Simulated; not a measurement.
LuP (zincblende): gap against strain (epitaxial in the xy plane)

LuP (zincblende), relaxed with r2SCAN, then strained (epitaxial in the xy plane; changes of length per length, axes as in the cell below) with the atoms relaxed again within the symmetry that is left. It is cubic, F-43m (No. 216); a = 6.137 Å in the conventional setting, 28.90 Å³ an atom. Around Lu lie 4 P at 2.66 Å; around P lie 4 Lu at 2.66 Å. These are computed values for a spin-unpolarised cell that may be hypothetical; none is a measurement.

```
CELL_PARAMETERS angstrom
0.00000 3.06875 3.06875
3.06875 0.00000 3.06875
3.06875 3.06875 0.00000
ATOMIC_POSITIONS crystal
Lu 0.00000 0.00000 0.00000
P 0.25000 0.25000 0.25000
```

Gaps are the least over each mesh (PBE 8×8×8, r2SCAN 8×8×8, HSE06 6×6×6 when unstrained) and the special points, which keep their unstrained names; stress is the change from the unstrained cell, compression positive.

```
strain (%)  free normal strain (%)  gap, PBE (eV)  gap, r2SCAN (eV)  gap, HSE06 (eV)  edges, HSE06  in-plane stress, r2SCAN (GPa)  energy rise, r2SCAN (meV/atom)
     -3.73                   +5.40          1.253             1.549            1.981             X                          +1.80                            10.9
      -3.0                   +4.44          1.334             1.632            2.068             X                          +1.36                             6.7
       0.0                    0.00          1.677             1.984            2.436             X                           0.00                             0.0
     +0.45                   -0.77          1.643             1.949            2.399             X                          -0.13                             0.1
```

Between zero and the nearest strains the slope of the HSE06 gap against strain is +0.122 eV per percent for negative and -0.081 for positive strain; it falls either way, as happens when edge states split or other valleys take over.

The runs are scalar-relativistic, without spin-orbit coupling.

The meshes of the hybrids are coarse, so their gaps aren't converged to the digits shown.

Wall times with 2 atoms in the input: PBE single point (4 runs), 2.4 to 4.9 s each; r2SCAN single point (4 runs), 5.7 to 12 s each; HSE06 single point (4 runs), 52 s to 2 min each. They ran on 2 to 4 threads of Arm Neoverse N1 (where recorded). Launch command of the longest: `dft run input.yaml --threads 4 --pin off --max-ram 3686MiB --backend cpu --events-out ev --progress --plain --runs-dir out`. Each time covers all that its run computed. Some hosts were shared with other jobs. The program was a development build.
